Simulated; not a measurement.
# Ba3As2 polymorphs, one row open

All numbers below come from DFT PBE, scalar-relativistic, plane waves, PAW. All cells share a 420 eV cutoff and Γ-centred k meshes spaced about 0.3 Å⁻¹ or finer (0.25 for metals, 2π included). No spin polarisation.

All energies are static (0 K, no zero-point motion). Rows are sorted by volume; energies count from the lowest form computed. Coordination counts As atoms around Ba (those within 1.25 times the shortest such distance or 1.15 times the sum of covalent radii; a plus sign parts nearer from farther groups; a slash parts the counts of unlike sites).

```tsv
row	form	source	atoms	coordination	V (Å³/atom)	gap on mesh (eV)	ΔE (meV/atom)
1	P4/mbm	invented	10	Ba 4/6	36.3	0	85
2	P-3m1	invented	5	Ba 4+1/6	38.5	0.41	0
3	anti-corundum type, R-3c	invented	10	Ba 4	44.3	0.69	5
4	R32	invented	5	Ba 4	44.6	0.50	?
5	P6_3/mmc	invented	10	Ba 3/6	44.9	0	121
```

The cell of row 4:

```cif
data_structure
_symmetry_space_group_name_H-M 'P 1'
_symmetry_Int_Tables_number 1
_cell_length_a 6.1092
_cell_length_b 6.1092
_cell_length_c 6.1092
_cell_angle_alpha 82.801
_cell_angle_beta 82.801
_cell_angle_gamma 82.801
_cell_volume 223.03
loop_
_atom_site_label
_atom_site_type_symbol
_atom_site_fract_x
_atom_site_fract_y
_atom_site_fract_z
_atom_site_occupancy
Ba1 Ba 0.70917 0.29083 0.00000 1
Ba2 Ba 0.00000 0.70917 0.29083 1
Ba3 Ba 0.29083 0.00000 0.70917 1
As1 As 0.79916 0.79916 0.79916 1
As2 As 0.20084 0.20084 0.20084 1
```

Problem. How far above the lowest form does the open row lie?

Solution. 112 meV/atom, which puts it above row 1 and below row 5. Counting As atoms around Ba, row 4 has Ba 4 and the lowest form (row 2) has Ba 4+1/6.

An observed structure of this formula, if there is one, may be missing.

Kohn–Sham gaps at this level usually fall short of measured ones. The zero gap of P4/mbm, P6_3/mmc may come from the functional, which often closes small gaps, or the cell may be a true semimetal. Cells relaxed within their symmetry can be saddle points. Some structure types and database cells were kept out of the candidates from the start, so a known form may be missing.

Wall-clock times, where recorded: PBE cell relaxation (10 runs, 5 to 10 atoms), 39 s to 5.4 min each on one thread; PBE phonon run, 9.1 min on 3 threads. They ran on Intel Xeon Platinum 8259CL (Skylake/Cascade Lake). Launch command of the longest: `dft run input.yaml --threads 3 --pin off --max-ram 7680MiB --backend cpu --events-out ev --progress --plain --runs-dir out`. Each time covers all that its run computed. The hosts were shared, and the program was a development build.
